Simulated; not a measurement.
Method: DFT PBE, scalar-relativistic, plane waves, PAW. Several structures of Al₃N were relaxed, and the powder pattern of one of them was computed from 10° to 70° in 2θ (λ = 1.5406 Å; lines under 1 % are left out).

Cu Kα1 powder pattern (kinematic, no thermal factors).
```tsv
2θ (°)	relative intensity
17.45	5
26.37	13
26.51	10
34.75	51
35.33	45
38.85	100
39.83	8
40.73	1
40.82	3
43.79	2
44.15	3
50.16	1
50.40	28
53.88	3
54.28	3
54.59	2
56.86	7
57.45	3
58.15	5
61.46	8
65.04	28
65.76	21
65.88	1
66.09	2
66.42	3
69.29	2
69.56	4
```

Question: Which structure gives it?
A.

Space group Pm-3m (No. 221). a = 4.009 Å, b = 4.009 Å, c = 4.009 Å, α = 90.00°, β = 90.00°, γ = 90.00°
| atom | site | symmetry | x | y | z |
| --- | --- | --- | --- | --- | --- |
| Al | 3d | 4/mm.m | 0.5000 | 0.0000 | 0.0000 |
| N | 1a | m-3m | 0.0000 | 0.0000 | 0.0000 |

B.

Space group Aem2 (No. 39). a = 5.077 Å, b = 9.045 Å, c = 5.158 Å, α = 90.00°, β = 90.00°, γ = 90.00°
```
atom  site  symmetry       x       y       z
  Al    8d         1  0.7662  0.0632  0.0660
  Al    4c       .m. 0.2936  0.2500  0.0371
   N    4c       .m. 0.6470  0.2500  0.1696
```

C.

Space group P6_3/mcm (No. 193). a = 4.874 Å, b = 4.874 Å, c = 5.228 Å, α = 90.00°, β = 90.00°, γ = 120.00°
```tsv
atom	site	symmetry	x	y	z
Al	6g	m2m	0.3263	0.3263	0.2500
N	2b	-3.m	0.0000	0.0000	0.0000
```

Answer: B. Its strongest line, at 2θ = 38.85°, has d = λ/(2 sin θ) = 2.316 Å and is the (1 3 1) reflection of the conventional Aem2 cell with a = 5.077 Å, b = 9.045 Å, c = 5.158 Å. The others have their strongest lines at 22.2° (A); 40.8° (C).

The cells needn't be stable.
